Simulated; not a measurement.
A 15-atom cell of La4Lu2O9 built on the B-type structure (relaxed group Cm), relaxed with r2SCAN. Space group Cm (No. 8), monoclinic; a = 14.608 Å, b = 3.614 Å, c = 8.985 Å, β = 100.6° in the conventional setting, 15.54 Å³ an atom. Around La lie 7 O at 2.36–2.68 Å; around La lie 7 O at 2.33–2.75 Å; around La lie 6 O at 2.35–2.55 Å; around La lie 7 O at 2.36–2.75 Å; around Lu lie 6 O at 2.16–2.43 Å; around Lu lie 6 O at 2.20–2.50 Å; around O lie 1 Lu at 2.20 Å and 4 La at 2.57–2.60 Å; around O lie 3 Lu at 2.20–2.29 Å and 1 La at 2.46 Å (further sites aren't listed).

4 runs of the program on this cell differ in the functional (and in the settings that go with it). Levels are in eV from each run's valence top; v1 is the last filled band, c1 the first empty one.

Run A, mean stress -0.4 GPa (compression positive):

| point | v2 | v1 | c1 | c2 |
| --- | --- | --- | --- | --- |
| Γ | -0.26 | -0.21 | 4.92 | 5.57 |
| C | -0.33 | -0.01 | 5.77 | 6.16 |
| Y₂ | -0.39 | -0.23 | 4.71 | 5.78 |

Run B, mean stress +2.0 GPa (compression positive):

| point | v2 | v1 | c1 | c2 |
| --- | --- | --- | --- | --- |
| Γ | -0.23 | -0.19 | 3.38 | 3.95 |
| C | -0.31 | 0.00 | 4.19 | 4.47 |
| Y₂ | -0.34 | -0.19 | 3.23 | 4.12 |

Run C, mean stress 0.0 GPa (compression positive):

| point | v2 | v1 | c1 | c2 |
| --- | --- | --- | --- | --- |
| Γ | -0.23 | -0.18 | 3.82 | 4.40 |
| C | -0.31 | 0.00 | 4.61 | 4.96 |
| Y₂ | -0.33 | -0.18 | 3.64 | 4.59 |

Run D, mean stress -0.3 GPa (compression positive):

| point | v2 | v1 | c1 | c2 |
| --- | --- | --- | --- | --- |
| Γ | -0.26 | -0.21 | 5.67 | 6.33 |
| C | -0.33 | -0.01 | 6.53 | 6.91 |
| Y₂ | -0.39 | -0.23 | 5.46 | 6.53 |

Question: Match the runs to PBE, r2SCAN, HSE06, PBE0.

Answer: A is HSE06, B is PBE, C is r2SCAN, D is PBE0. In order of the gap: PBE 3.23, r2SCAN 3.64, HSE06 4.71, PBE0 5.46 eV. The stress vanishes for r2SCAN, which relaxed the cell.

Spin-unpolarised throughout. Whether this structure exists isn't addressed.

The runs are scalar-relativistic, without spin-orbit coupling.

The stress of a hybrid is loosely converged in these runs.

The meshes of the hybrids are coarse, so their gaps aren't converged to the digits shown.

Wall-clock times with 15 atoms in the input: PBE band structure, 9.4 s; r2SCAN single point, 12 s; r2SCAN relaxation, 37 s; PBE relaxation, 68 s; PBE0 single point, 2.6 min; HSE06 single point, 2.8 min. They ran on one NVIDIA H100 GPU, with 2 threads of AMD EPYC 7R13 (Zen 3). The times give a sense of scale, and aren't a controlled comparison. The hosts were shared, and the program was a development build.
